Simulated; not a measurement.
NaInRu3: from a trial structure to a relaxed crystal

These are results of an electronic-structure code, DFT r2SCAN, scalar-relativistic, plane waves, PAW, not measurements. Cutoff 500 eV, Γ-centred k mesh, Gaussian smearing, no spin polarisation in the final step.

The start puts NaInRu3 on the cubic perovskite structure type (Pm-3m, No. 221), with Na in place of Sr, In in place of Ti, Ru in place of O, at a guessed volume.

```
CELL_PARAMETERS angstrom
4.29933 0.00000 0.00000
0.00000 4.29933 0.00000
0.00000 0.00000 4.29933
ATOMIC_POSITIONS crystal
Na 0.00000 0.00000 0.00000
In 0.50000 0.50000 0.50000
Ru 0.00000 0.50000 0.50000
Ru 0.50000 0.00000 0.50000
Ru 0.50000 0.50000 0.00000
```

Cell and atoms relax at zero pressure; the relaxation can't lower the symmetry of the start. After a coarse first stage the cell is made exact in the group found at 0.06 Å.

Energies over the elements count from the elements' standard structures at the same level, with no empirical corrections.

**Question.** Which crystal results?

**Answer.** It keeps Pm-3m (No. 221). The result still has the cubic perovskite structure. Conventional cell: a = 4.887 Å. Around Na lie 12 Ru at 3.46 Å; In is coordinated by 6 Ru at 2.44 Å; Ru has 2 In at 2.44 Å.

```cif
data_structure
_symmetry_space_group_name_H-M 'Pm-3m'
_symmetry_Int_Tables_number 221
_cell_length_a 4.8874
_cell_length_b 4.8874
_cell_length_c 4.8874
_cell_angle_alpha 90.000
_cell_angle_beta 90.000
_cell_angle_gamma 90.000
_cell_volume 116.75
loop_
_atom_site_label
_atom_site_type_symbol
_atom_site_symmetry_multiplicity
_atom_site_Wyckoff_symbol
_atom_site_fract_x
_atom_site_fract_y
_atom_site_fract_z
_atom_site_occupancy
Na1 Na 1 a 0.00000 0.00000 0.00000 1
In1 In 1 b 0.50000 0.50000 0.50000 1
Ru1 Ru 3 c 0.00000 0.50000 0.50000 1
```

**Question.** What are its volume, energy, density and gap?

**Answer.** The volume per atom is 23.35 Å³ and the density is 6.27 g/cm³. The energy over the elements is 2.07 eV/atom and the gap on the 8×8×8 mesh is 0 eV (a metal).

The final run used a 8×8×8 mesh on its 5-atom cell and 0.10 eV smearing. For metals, differences of a few meV/atom aren't resolved. Symmetry constrained the relaxation, so the result can be a saddle point.

Cost: 3 runs of about 1.5 core-minutes in all, on Oxide Virtual Turin-like Processor (Zen 5) (shared hosts).